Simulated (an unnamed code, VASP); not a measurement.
**Al95N95O (V_Al-O_N): VASP beside the unnamed code**

Aim: how closely do two programs agree when they are given the same cell, functional and k mesh? The cell is taken from a series of runs on this material, whose earlier steps may have relaxed, scaled, displaced or heated it; both programs get it as it stands.

Main program and level: unnamed code; plane waves, with VASP 6.6.1 beside it; PBE.

### 1. Starting point

The cell holds 191 atoms: 95 Al, 95 N and 1 O. Cell: a = 12.521 Å, b = 12.521 Å, c = 15.054 Å, α = 90.0°, β = 90.0°, γ = 120.0°. It derives from AlN (AlN (P6_3mc)). Nearest the centre at fractional (0.417, 0.333, 0.499): N127 at 2.17 Å, O191 at 2.17 Å, N151 at 2.17 Å, N128 at 2.33 Å, N126 at 3.09 Å, Al26 at 3.10 Å, Al33 at 3.10 Å, Al57 at 3.10 Å. The cell carries charge −1.

### 2. The unnamed code: single point, PBE

The unnamed code runs on its default PAW (the set named soft_2) files.

A single point takes one fixed geometry, so differences don't come from the geometry; what else differs is listed under the comparison.

File input.yaml:

```yaml
crystal:
  lattice:
    - [12.52090485, 0.0, 0.0]
    - [-6.26045242, 10.84342168, 0.0]
    - [0.0, 0.0, 15.05394124]
  atoms:
    - { symbol: Al, position: [0.16715965673, 0.08375557281, 0.16524935032] }
    - { symbol: Al, position: [0.08402450722, 0.16763179269, 0.33167842725] }
    - { symbol: "N", position: [0.08295924951, 0.16623663842, 0.12624214947] }
    - { symbol: "N", position: [0.16708102064, 0.08362745057, 0.29293937722] }
    - { symbol: Al, position: [0.16604850084, 0.08252600541, 0.49934607019] }
    - { symbol: Al, position: [0.08492866438, 0.16743215086, 0.66581493447] }
    - { symbol: "N", position: [0.08512459515, 0.16679147323, 0.45918757967] }
    - { symbol: "N", position: [0.16790552956, 0.08347085485, 0.62534317406] }
    - { symbol: Al, position: [0.16589197368, 0.08207644851, 0.83390202708] }
    - { symbol: Al, position: [0.08301609457, 0.16648768353, 0.99931801293] }
    - { symbol: "N", position: [0.08364842364, 0.16644985888, 0.79328918442] }
    - { symbol: "N", position: [0.16566693311, 0.08268997934, 0.96087180897] }
    - { symbol: Al, position: [0.16695781165, 0.33355750572, 0.16443492385] }
    - { symbol: Al, position: [0.0837882189, 0.41622735528, 0.33263976244] }
    - { symbol: "N", position: [0.08326871907, 0.41708985916, 0.12599752925] }
    - { symbol: "N", position: [0.16581647652, 0.33275138498, 0.29070232402] }
    - { symbol: Al, position: [0.16712742709, 0.3340397595, 0.49962639948] }
    - { symbol: Al, position: [0.08361609284, 0.41650566662, 0.66588315546] }
    - { symbol: "N", position: [0.08127332553, 0.41593745008, 0.45973536415] }
    - { symbol: "N", position: [0.1664373634, 0.33329454451, 0.62659252237] }
    - { symbol: Al, position: [0.16615244142, 0.33368971271, 0.83316369909] }
    - { symbol: Al, position: [0.08334011886, 0.41684075015, 0.99904020152] }
    - { symbol: "N", position: [0.08267908211, 0.41671222645, 0.79319758841] }
    - { symbol: "N", position: [0.1656791861, 0.33282854046, 0.96039691589] }
    - { symbol: Al, position: [0.16680042078, 0.58333877324, 0.16599101458] }
    - { symbol: Al, position: [0.08314030983, 0.66616293286, 0.33283861223] }
    - { symbol: "N", position: [0.08342099564, 0.6667252015, 0.12649844705] }
    - { symbol: "N", position: [0.16687139082, 0.58325055156, 0.29319097176] }
    - { symbol: Al, position: [0.166987296, 0.58270100743, 0.49886562565] }
    - { symbol: Al, position: [0.08325871803, 0.66640046698, 0.66559746612] }
    - { symbol: "N", position: [0.08320995203, 0.66630289332, 0.45990732936] }
    - { symbol: "N", position: [0.16683511374, 0.58331372473, 0.62639150852] }
    - { symbol: Al, position: [0.16679407231, 0.58340412786, 0.83219266462] }
    - { symbol: Al, position: [0.08339292586, 0.66666971749, 0.99913985279] }
    - { symbol: "N", position: [0.08345294744, 0.6667893498, 0.79294533366] }
    - { symbol: "N", position: [0.16669611371, 0.58350849809, 0.95954344424] }
    - { symbol: Al, position: [0.16664312934, 0.83316916725, 0.16619963647] }
    - { symbol: Al, position: [0.08323593233, 0.91659807663, 0.3325577064] }
    - { symbol: "N", position: [0.08345967469, 0.91655068185, 0.12684899224] }
    - { symbol: "N", position: [0.16664793038, 0.83317861038, 0.29338576584] }
    - { symbol: Al, position: [0.1664215099, 0.83272562396, 0.49908871925] }
    - { symbol: Al, position: [0.08382774657, 0.91703010489, 0.66581384357] }
    - { symbol: "N", position: [0.0829467325, 0.91622445861, 0.45978226719] }
    - { symbol: "N", position: [0.16665561658, 0.83319419636, 0.62638741137] }
    - { symbol: Al, position: [0.1667693377, 0.8334221698, 0.83236470728] }
    - { symbol: Al, position: [0.08335121824, 0.9165851377, 0.99964406199] }
    - { symbol: "N", position: [0.08279402962, 0.916085116, 0.79305604132] }
    - { symbol: "N", position: [0.1667581445, 0.83339957214, 0.95985683171] }
    - { symbol: Al, position: [0.41671281131, 0.08375554295, 0.16524965695] }
    - { symbol: Al, position: [0.33349019948, 0.16686388174, 0.33171138136] }
    - { symbol: "N", position: [0.33363072612, 0.16714463607, 0.12550957281] }
    - { symbol: "N", position: [0.41666347059, 0.08362785561, 0.29293958468] }
    - { symbol: Al, position: [0.41659472952, 0.08252659969, 0.49934546056] }
    - { symbol: Al, position: [0.33413335614, 0.16815025943, 0.66890381619] }
    - { symbol: O, position: [0.32190639632, 0.14369774621, 0.45357015433] }
    - { symbol: "N", position: [0.41568208246, 0.08347179241, 0.6253425864] }
    - { symbol: Al, position: [0.41630136705, 0.0820766864, 0.83390203203] }
    - { symbol: Al, position: [0.33426758184, 0.16841861341, 0.99682630148] }
    - { symbol: "N", position: [0.32991254368, 0.15970817999, 0.79670619] }
    - { symbol: "N", position: [0.41713977208, 0.08269000163, 0.96087195962] }
    - { symbol: Al, position: [0.41691413222, 0.33371231862, 0.16528355429] }
    - { symbol: Al, position: [0.3330862848, 0.41760919895, 0.33195315419] }
[... 14 lines left out ...]
    - { symbol: Al, position: [0.41747988491, 0.58371301013, 0.49964055147] }
    - { symbol: Al, position: [0.33368883446, 0.66670880919, 0.66578650447] }
    - { symbol: "N", position: [0.33386314929, 0.66880926592, 0.45974617644] }
    - { symbol: "N", position: [0.41711997934, 0.58413099055, 0.6267215821] }
    - { symbol: Al, position: [0.41647533845, 0.58424355629, 0.83313759133] }
    - { symbol: Al, position: [0.33332897065, 0.66687250411, 0.99909151717] }
    - { symbol: "N", position: [0.33341716608, 0.6676812665, 0.79313347922] }
    - { symbol: "N", position: [0.41718730611, 0.58455906066, 0.96027478143] }
    - { symbol: Al, position: [0.41676099378, 0.83328861012, 0.1659717903] }
    - { symbol: Al, position: [0.33347899602, 0.91659811246, 0.33255761829] }
    - { symbol: "N", position: [0.33320768026, 0.91655056676, 0.12684926266] }
    - { symbol: "N", position: [0.41686163676, 0.83350093448, 0.29302587805] }
    - { symbol: Al, position: [0.41716966839, 0.83389390345, 0.49946457095] }
    - { symbol: Al, position: [0.33331922878, 0.91703036914, 0.66581375344] }
    - { symbol: "N", position: [0.33339485584, 0.91622516216, 0.45978241625] }
    - { symbol: "N", position: [0.41694447515, 0.83393094681, 0.62658738801] }
    - { symbol: Al, position: [0.41676351437, 0.83348640519, 0.8324447828] }
    - { symbol: Al, position: [0.33335049036, 0.91658522256, 0.9996443171] }
    - { symbol: "N", position: [0.33340767061, 0.91608546276, 0.7930558353] }
    - { symbol: "N", position: [0.41683532836, 0.83363196818, 0.95983306327] }
    - { symbol: Al, position: [0.66681413614, 0.08346782241, 0.16592530216] }
    - { symbol: Al, position: [0.58372349536, 0.16763147054, 0.33167848943] }
    - { symbol: "N", position: [0.58339426659, 0.16623650132, 0.12624239709] }
    - { symbol: "N", position: [0.6667692942, 0.08342720952, 0.29316086386] }
    - { symbol: Al, position: [0.66637093312, 0.08381938597, 0.49908610129] }
    - { symbol: Al, position: [0.58262022055, 0.16743259949, 0.66581432078] }
    - { symbol: "N", position: [0.5817831606, 0.16679253839, 0.45918757174] }
    - { symbol: "N", position: [0.66645485092, 0.08376684606, 0.62638446784] }
    - { symbol: Al, position: [0.66666387345, 0.08351148873, 0.83233358211] }
    - { symbol: Al, position: [0.58358850358, 0.16648780691, 0.99931799701] }
    - { symbol: "N", position: [0.58291798547, 0.16644978608, 0.79328870246] }
    - { symbol: "N", position: [0.66694522478, 0.083330442, 0.9596388018] }
    - { symbol: Al, position: [0.66671613878, 0.33355705779, 0.16443545742] }
    - { symbol: Al, position: [0.58464119388, 0.41761022074, 0.33195560191] }
    - { symbol: "N", position: [0.5830168443, 0.41664684733, 0.12486016228] }
    - { symbol: "N", position: [0.66705167649, 0.33275179583, 0.29070322743] }
    - { symbol: Al, position: [0.66702811978, 0.33404229456, 0.49962442407] }
    - { symbol: Al, position: [0.58219761209, 0.41628233363, 0.66700598331] }
    - { symbol: "N", position: [0.60616488202, 0.42829389565, 0.45315767007] }
    - { symbol: "N", position: [0.66697203259, 0.33329518025, 0.62659123036] }
    - { symbol: Al, position: [0.66765297858, 0.33368987729, 0.83316276994] }
    - { symbol: Al, position: [0.58180130242, 0.41601393187, 0.99643659981] }
    - { symbol: "N", position: [0.58980397973, 0.42001341034, 0.79581314051] }
    - { symbol: "N", position: [0.6672656433, 0.33282836116, 0.9603964712] }
    - { symbol: Al, position: [0.6666481424, 0.58354313878, 0.164305496] }
    - { symbol: Al, position: [0.58325109463, 0.66638605205, 0.3318928449] }
    - { symbol: "N", position: [0.58388973257, 0.66766263562, 0.12546897822] }
    - { symbol: "N", position: [0.66701222445, 0.58465996013, 0.29065375647] }
    - { symbol: Al, position: [0.66634931234, 0.58370982907, 0.49963877785] }
    - { symbol: Al, position: [0.58313520713, 0.6661537639, 0.66613694528] }
    - { symbol: "N", position: [0.58400549383, 0.66789319886, 0.45929734147] }
    - { symbol: "N", position: [0.66712654871, 0.58412918067, 0.62672051599] }
    - { symbol: Al, position: [0.66788402705, 0.58424233008, 0.83313667798] }
    - { symbol: Al, position: [0.58372269123, 0.66732829577, 0.9987959014] }
    - { symbol: "N", position: [0.5835919296, 0.66706735241, 0.79359211483] }
    - { symbol: "N", position: [0.66748804956, 0.5845587702, 0.96027422883] }
    - { symbol: Al, position: [0.66677212098, 0.83342770534, 0.16582998698] }
    - { symbol: Al, position: [0.58342699422, 0.91675192049, 0.33257001655] }
    - { symbol: "N", position: [0.58345686711, 0.9168580861, 0.12638915835] }
    - { symbol: "N", position: [0.66699986987, 0.83388297847, 0.29299515589] }
    - { symbol: Al, position: [0.6668937941, 0.83367095596, 0.49920129467] }
    - { symbol: Al, position: [0.58347213014, 0.91697532301, 0.66579600213] }
    - { symbol: "N", position: [0.58369768756, 0.91736919901, 0.45980460938] }
    - { symbol: "N", position: [0.66693573655, 0.83375429901, 0.62657903752] }
    - { symbol: Al, position: [0.66684339487, 0.83356988205, 0.83234413559] }
    - { symbol: Al, position: [0.58347811872, 0.91685221175, 0.99911413755] }
    - { symbol: "N", position: [0.58352782386, 0.91693530484, 0.79307503018] }
    - { symbol: "N", position: [0.66710206208, 0.83408725587, 0.95956750543] }
    - { symbol: Al, position: [0.91677064102, 0.08346801763, 0.1659251247] }
    - { symbol: Al, position: [0.83357722698, 0.16703782186, 0.33247287744] }
    - { symbol: "N", position: [0.83343643328, 0.16675567659, 0.12635726008] }
    - { symbol: "N", position: [0.91677473048, 0.0834272211, 0.29316112345] }
    - { symbol: Al, position: [0.91756500877, 0.08381941723, 0.49908623938] }
    - { symbol: Al, position: [0.83346607633, 0.16681590617, 0.66571998106] }
    - { symbol: "N", position: [0.83325413265, 0.16639234526, 0.45979558174] }
    - { symbol: "N", position: [0.9174279517, 0.08376621565, 0.6263845752] }
    - { symbol: Al, position: [0.91696416359, 0.08351128902, 0.83233380282] }
    - { symbol: Al, position: [0.83344897065, 0.16678106916, 0.99906625663] }
    - { symbol: "N", position: [0.83332775396, 0.16653906979, 0.79301732053] }
    - { symbol: "N", position: [0.91650205636, 0.08333043447, 0.95963884241] }
    - { symbol: Al, position: [0.9168607234, 0.33360455357, 0.16586563152] }
    - { symbol: Al, position: [0.83255685615, 0.41622741232, 0.33263992999] }
    - { symbol: "N", position: [0.83393794691, 0.41708969296, 0.12599757773] }
    - { symbol: "N", position: [0.91676413676, 0.33341165144, 0.29282812387] }
    - { symbol: Al, position: [0.9165678725, 0.33301976083, 0.49958236969] }
    - { symbol: Al, position: [0.83300509777, 0.4165054127, 0.66588247849] }
    - { symbol: "N", position: [0.83477979296, 0.41593743661, 0.45973543595] }
    - { symbol: "N", position: [0.91666830915, 0.33322163822, 0.62673619376] }
    - { symbol: Al, position: [0.91675192896, 0.33338827982, 0.83236796059] }
    - { symbol: Al, position: [0.833616749, 0.41684059451, 0.99904003126] }
    - { symbol: "N", position: [0.83414880272, 0.41671189881, 0.79319724602] }
    - { symbol: "N", position: [0.91669378653, 0.33327117882, 0.95967050282] }
    - { symbol: Al, position: [0.91665544555, 0.583338746, 0.16599143358] }
    - { symbol: Al, position: [0.8323350872, 0.66613520825, 0.33263410591] }
    - { symbol: "N", position: [0.83406311394, 0.66703115907, 0.12606602268] }
    - { symbol: "N", position: [0.91649679634, 0.58325078841, 0.2931910662] }
    - { symbol: Al, position: [0.91583103001, 0.58270094426, 0.49886547197] }
    - { symbol: Al, position: [0.83313577396, 0.66670779075, 0.66578587441] }
    - { symbol: "N", position: [0.83506196855, 0.66880797063, 0.45974595371] }
    - { symbol: "N", position: [0.91659532779, 0.58331355408, 0.62639104293] }
    - { symbol: Al, position: [0.91672610428, 0.58340384755, 0.83219235267] }
    - { symbol: Al, position: [0.83365969159, 0.66687224565, 0.99909116826] }
    - { symbol: "N", position: [0.83437997102, 0.66768083745, 0.79313332242] }
    - { symbol: "N", position: [0.91692873004, 0.5835083115, 0.95954326093] }
    - { symbol: Al, position: [0.91664439585, 0.83328860333, 0.16597179967] }
    - { symbol: Al, position: [0.83344146137, 0.91675201603, 0.33257001883] }
    - { symbol: "N", position: [0.83351820049, 0.91685829966, 0.12638910997] }
    - { symbol: "N", position: [0.91675607176, 0.83350046016, 0.29302601997] }
    - { symbol: Al, position: [0.91684072983, 0.83389335325, 0.4994648985] }
    - { symbol: Al, position: [0.83361945596, 0.9169751642, 0.66579590141] }
    - { symbol: "N", position: [0.83378771658, 0.91736901738, 0.45980439594] }
    - { symbol: "N", position: [0.91710237387, 0.83392994837, 0.62658719107] }
    - { symbol: Al, position: [0.91683895839, 0.83348577983, 0.83244456221] }
    - { symbol: Al, position: [0.83349097556, 0.9168522116, 0.99911406242] }
    - { symbol: "N", position: [0.83352391147, 0.91693523308, 0.79307509066] }
    - { symbol: "N", position: [0.91691308853, 0.83363179167, 0.95983292817] }
  host:
    repeats: [4, 4, 3]
    atoms:
      - { symbol: Al, position: [0.66666667, 0.33333333, 0.49722245] }
      - { symbol: Al, position: [0.33333333, 0.66666667, 0.99722245] }
      - { symbol: "N", position: [0.33333333, 0.66666667, 0.37877755] }
      - { symbol: "N", position: [0.66666667, 0.33333333, 0.87877755] }
total_charge: -1
basis:
  ecutwfc: 420
  xc_grid: 2
hamiltonian:
  xc: pbe
kpoints:
  mp_grid: { grid: [1, 1, 1] }
magnetization:
  spin_polarized: true
  initial_magnetization: 1
  spin_locking: { lock_magnetization: hard }
scf:
  occupations: { method: fermi_dirac, width: 0.01 }
  max_iter: 80
  n_extra_bands: 16
  lower_state_search: "off"
output:
  forces: true
  eigenvalues: true
checkpoint:
  read: "../exc.ground.qm1_M1.run"
  write: "../exc0_qm1_M1.ground.l1.run"
  compress: false
  write_wavefunctions: false
  write_every: 100000
```

On the command line:

```console
dft run input.yaml --threads 4 --pin off --max-ram 18841MiB --backend cpu --events-out ev --progress --plain --runs-dir out
```

The log of the run:

```text
Warning: the atoms were moved onto the symmetric positions of the space group found under crystal.symmetry.tolerance 1.0e-5 (fractional; no operation is sought that the atoms, as they stand in a round, miss by more than twice it, and no atom is moved by as much as it), and the run uses the moved positions. Before a round's move an operation carried an atom to 6.79e-5 Å from where it should land, the largest such dist [...]
[...]
atom 165  Al    -0.00236452    -0.00023599     0.00012693
  atom 166  N     -0.00288332    -0.00317174    -0.00174657
  atom 167  N      0.00000000     0.00029733    -0.00406774
  atom 168  Al    -0.00054659     0.00309251    -0.00612403
  atom 169  Al    -0.00298717     0.03508233     0.02336328
  atom 170  N     -0.00017361    -0.00367623    -0.00135410
  atom 171  N      0.00151526    -0.01903455     0.00813807
  atom 172  Al    -0.02610246     0.09589158     0.00787864
  atom 173  Al    -0.00214041     0.01061982    -0.00779635
  atom 174  N      0.00675855     0.01695843     0.02038779
  atom 175  N      0.00564751    -0.02021407    -0.00522253
  atom 176  Al     0.00288561     0.00381044     0.00593036
  atom 177  Al     0.00104518    -0.00053387     0.00339464
  atom 178  N      0.00171131    -0.00439293     0.00211353
  atom 179  N      0.00020780    -0.00110718    -0.00363065
  atom 180  Al     0.00312339     0.00308060     0.00937272
  atom 181  Al     0.00323411    -0.00730120     0.00433358
  atom 182  N     -0.00091620     0.00164786    -0.00482274
  atom 183  N     -0.00356993    -0.00433052    -0.01332292
  atom 184  Al     0.03979251    -0.02628875    -0.03429290
  atom 185  Al    -0.00010824    -0.00467981    -0.00629431
  atom 186  N     -0.01628842     0.01061036     0.00271266
  atom 187  N     -0.00367013    -0.00503724     0.01978450
  atom 188  Al    -0.00499700    -0.00084888     0.00084613
  atom 189  Al    -0.00281028    -0.00196584     0.00220793
  atom 190  N      0.00312595     0.00139771     0.00300485
  atom 191  N      0.00135888     0.00033350    -0.00481480
  max |Σ_I F_I| component: 3.42e-4 eV/Å
--- Band table (eV) ---
  k-point 0 ↑: bands = ["-11.0637", "-8.2090", "-7.8197", "-7.7913", "-7.5321", "-7.5254", "-7.5178", "-7.4739", "-7.4565", "-7.3548", "-7.1790", "-7.1769", "-7.1729", "-7.1676", "-7.1668", "-7.1605", "-7.1293", "-7.1200", "-7.1076", "-7.0617", "-7.0411", "-6.8783", "-6.8094", "-6.7503", "-6.4364", "-6.4203", "-6.4109", "-6.3953", "-6.3946", "-6.3864", "-6.3410", "-6.3403", "-6.3341", "-6.3335", "-6.3305", "-6.3247", [...]
  k-point 0 ↓: bands = ["-11.0628", "-8.2058", "-7.8189", "-7.7828", "-7.5315", "-7.5244", "-7.5142", "-7.4634", "-7.4538", "-7.3496", "-7.1788", "-7.1752", "-7.1711", "-7.1662", "-7.1622", "-7.1569", "-7.1286", "-7.1118", "-7.0854", "-7.0505", "-7.0378", "-6.8711", "-6.8081", "-6.7265", "-6.4333", "-6.4197", "-6.4088", "-6.3914", "-6.3899", "-6.3851", "-6.3409", "-6.3392", "-6.3325", "-6.3299", "-6.3252", "-6.3242", [...]
```

Run time: 59 s. Hardware: 4 threads of Arm Neoverse V2, shared host; peak memory 5.2 GiB.

[end of part 1 of 2]

[Lines on the potential files, build, host, timing and source positions are cut from VASP's logs without a mark.]

[Logs are printed without paths, hosts, clocks, repeated set-up lines and the standing remarks that a program may print on its own settings, such as how far it seeks lower states.]

[Hosts, paths, dates, database ids (printed as entryN), source tags and the programs' standing remarks are cut or masked in the printed files.]

[VASP runs that did not converge can be left out without a line of their own.]
